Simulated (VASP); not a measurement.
Sc (an interface model):

```
CELL_PARAMETERS angstrom
3.31851 0.00000 0.00000
-1.65926 2.87392 0.00000
0.00000 0.00000 20.74580
ATOMIC_POSITIONS crystal
Sc 0.00000 0.00000 0.00098
Sc 0.33333 0.66667 0.12500
Sc 0.00000 0.00000 0.24902
Sc 0.33333 0.66667 0.37500
Sc 0.66667 0.33333 0.50098
Sc 0.33333 0.66667 0.62500
Sc 0.66667 0.33333 0.74902
Sc 0.33333 0.66667 0.87500
```

The cell was built by a generator and needn't be a form met in nature.

Base run:

```yaml
Program: VASP 6.6.1
Functional: PBE
Dispersion: D3(BJ)
Potentials_or_basis: VASP PAW PBE potentials, release 64 (Sc_sv)
Cutoff: 520 eV
k_mesh: 16 × 16 × 4
Occupations: methfessel-paxton, width 0.1 eV
Spin: no spin polarisation
```

Its results: band gap on the k mesh none (metal or under the smearing width); pressure -2.8 GPa; largest force 0.003 eV/Å.

Problem. The run is repeated on the same cell with these changes: dispersion from D3(BJ) to none; occupations from methfessel-paxton, width 0.1 eV to gaussian, width 0.6 eV. What comes out?

Solution. Band gap on the k mesh none (metal or under the smearing width); pressure 0.7 GPa; largest force 0.013 eV/Å.

Wall time of the runs with 8 atoms in the input: PBE+D3(BJ) single point, 12 min; PBE single point, 38 min. They ran on 2 MPI ranks of Intel Xeon Platinum 8259CL (Skylake/Cascade Lake). Launch command: `mpirun -np 2 vasp_std > vasp.out`. Each time covers all that its run computed. The hosts were shared, so the times are rough.
